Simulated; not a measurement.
# NaFeAs (P4/nmm): equation of state

One table from this session's results is given with a row withheld; the runs are named, their logs left out.

Computed with an electronic-structure code (DFT PBE, scalar-relativistic, plane waves, PAW, unless a step's input says otherwise).

Spin polarisation is switched off on purpose; where the compound carries moments, volume, stiffness and gap are then not the real material's.

## Starting point

It takes space group P4/nmm (No. 129, tetragonal). Conventional cell: a = 3.918 Å, b = 3.918 Å, c = 6.916 Å, α = 90.00°, β = 90.00°, γ = 90.00°. Around Na (site symmetry 4mm) lie 5 As at 2.99 to 3.23 Å and 4 Fe at 3.10 Å. Fe (site symmetry -4m2) is surrounded by 4 As at 2.34 Å. As (site symmetry 4mm) is surrounded by 4 Fe at 2.34 Å and 5 Na at 2.99 to 3.23 Å.

As a file:

```
Na Fe As
1.0
     3.91798    0.00000    0.00000
     0.00000    3.91798    0.00000
     0.00000    0.00000    6.91621
Na Fe As
2 2 2
Cartesian
  1.9590 0.0000 2.3993
  0.0000 1.9590 4.5169
  0.0000 0.0000 0.0000
  1.9590 1.9590 0.0000
  1.9590 0.0000 5.6333
  0.0000 1.9590 1.2829
```

An earlier run at PBE left this cell at 17.695 Å³/atom and 0.00 GPa (10×10×6 mesh).

Volume factors to run: 0.980, 1.020, 0.960, 1.040.

The first run:

The input, input.yaml:

```yaml
crystal:
  lattice:
    - [3.891680857, 0.0, 0.0]
    - [0.0, 3.891680857, 0.0]
    - [0.0, 0.0, 6.8697867303]
  atoms:
    - { symbol: Na, position: [0.5, 0.0, 0.3469090311] }
    - { symbol: Na, position: [0.0, 0.5, 0.6530909689] }
    - { symbol: Fe, position: [0.0, 0.0, 0.0] }
    - { symbol: Fe, position: [0.5, 0.5, 0.0] }
    - { symbol: As, position: [0.5, 0.0, 0.8145107873] }
    - { symbol: As, position: [0.0, 0.5, 0.1854892127] }
basis:
  ecutwfc: 420
  ecutrho_ratio: 4
kpoints:
  mp_grid: { grid: [10, 10, 6] }
hamiltonian:
  xc: pbe
scf:
  occupations: { method: gaussian, width: 0.05 }
output:
  forces: true
  stress: true
  eigenvalues: true
relax:
  f_tol: 0.01
  max_steps: 40
  cell: { stress_tol: 0.1, fix: [volume] }
```

Launch:

```sh
$ dft run input.yaml --threads 1 --pin off --max-ram 2560MiB --backend cpu --events-out ev --progress --plain --runs-dir out
```

Among the steps run: Scaling the volume by 0.980; Volume × 1.020; Volume × 0.960; At 1.040 of the relaxed volume.

One table of the session follows, with a row left open; its other results are not shown here.

It belongs to the step «The fit». 

| volume (Å³/atom) | energy (meV/atom) | pressure (GPa) |
| --- | --- | --- |
| 16.987 | 4.50 | 2.18 |
| 17.341 | ? | ? |
| 17.695 | 0.00 | 0.00 |
| 18.048 | 0.88 | -0.79 |
| 18.402 | 3.26 | -1.36 |

Estimate the missing values for volume (Å³/atom) = 17.341.

Worked estimate for «energy (meV/atom)». A straight line through the neighbours (16.987, 4.50) and (17.695, 0.00) gives 4.50 + (0.00 − 4.50) × (17.341 − 16.987) / (17.695 − 16.987) = 2.25; a parabola fitted to 3 rows on both sides gives 1.20.

The run gave: energy (meV/atom): 1.06; pressure (GPa): 0.99. In «energy (meV/atom)» the line misses by +1.19 and the parabola by +0.14.

Run times: 5 of the runs behind this (inputs of 6 atoms) took 3 to 5.5 min of wall time each (median 3.2 min), on one thread of Intel Xeon at 2.5 GHz (Skylake/Cascade Lake). The hosts were shared, so the times are rough. The program was a development build.
